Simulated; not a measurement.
# Zn2CdS3: balancing the decomposition

These are results of DFT PBE, scalar-relativistic, plane waves, PAW, not measurements. Settings: cutoff 420 eV, Γ-centred meshes spaced at most about 0.3 Å⁻¹ (2π included), Gaussian smearing. No spin polarisation.

Energies over the elements count from the elements' standard structures at the same level, with no fitted energy shifts.

Temperature and zero-point effects are left out. The reference form of S is held partly by dispersion forces, which this level lacks.

A trial structure of Zn2CdS3 (reached from: Zn and Cd ordered on zinc blende sites; relaxed: space group P3m1 (No. 156), a = 3.951 Å, c = 9.775 Å) has a formation energy of -0.741 eV/atom. At its composition the lowest mixture among the elements and 10 reference phases computed alike (others may be missing) consists of these:

```tsv
phase	source	ΔE_f (eV/atom)
CdS (P6_3mc)	COD	-0.660
ZnS (F-43m)	COD	-0.822
```

Q: Write the balanced decomposition and find its energy per atom, per formula unit and per mole of formula units.

A: Balancing Zn, Cd and S gives Zn2CdS3 → CdS + 2 ZnS. The left side holds 6 atoms, and the products take 2/6 (CdS) and 4/6 (ZnS) of them. The mixture therefore lies at 2/6 × (-0.660) + 4/6 × (-0.822) = -0.768 eV/atom. The reaction energy is -0.768 − (-0.741) = -0.027 eV/atom. Times 6 atoms that is -0.162 eV per Zn2CdS3, and times 96.485 it is -16 kJ per mole of Zn2CdS3. Decomposition is downhill, so the trial structure is unstable against this mixture. A margin this small is within the errors of the functional.
